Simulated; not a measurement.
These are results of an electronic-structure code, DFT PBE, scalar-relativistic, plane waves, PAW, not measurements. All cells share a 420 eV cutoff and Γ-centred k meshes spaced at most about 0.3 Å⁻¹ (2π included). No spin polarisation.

These are static total energies at zero pressure.

Compare these two cells of Si2Ge3C5, each relaxed at this level.

1. Space group P3m1 (No. 156), trigonal, a = 3.190 Å, c = 13.074 Å. Around Si on its first site lie 4 C at 1.90–1.94 Å; around Si on its second site lie 4 C at 1.91–1.94 Å; around Ge on its first site lie 4 C at 1.96–2.01 Å; around Ge on its second site lie 4 C at 1.97–1.99 Å; C on its first site is surrounded by 1 Si at 1.90 Å and 3 Ge at 1.97 Å; 5 more sites not described.

2. Space group P3m1 (No. 156), trigonal, a = 3.190 Å, c = 13.070 Å. Si on its first site has 4 C at 1.89–1.94 Å; Si on its second site is surrounded by 4 C at 1.90–1.94 Å; Ge on its first site is surrounded by 4 C at 1.97–1.99 Å; Ge on its second site is surrounded by 4 C at 1.96–2.01 Å; C on its first site has 1 Si at 1.90 Å and 3 Ge at 1.97 Å; 5 more sites not described.

Question: Which placement of the atoms is lower in energy, and by how much?

Answer: Cell 2 is lower, by 4 meV/atom. The two share one framework of sites and differ in which element sits where. Cell 1 has space group P3m1 (No. 156), 11.5 Å³/atom and a gap of 1.81 eV on its mesh; cell 2 has space group P3m1 (No. 156), 11.5 Å³/atom and a gap of 1.76 eV. Counting C atoms around Ge and Si (those within 1.25 times the shortest such distance or 1.15 times the sum of covalent radii), cell 1 and cell 2 both have Si 4, Ge 4. Even the lower one lies +0.20 eV/atom against the reference forms of the elements (uncorrected), so neither is stable at this level. Both come from invented guesses.

Kohn–Sham gaps at this level usually fall short of measured ones.
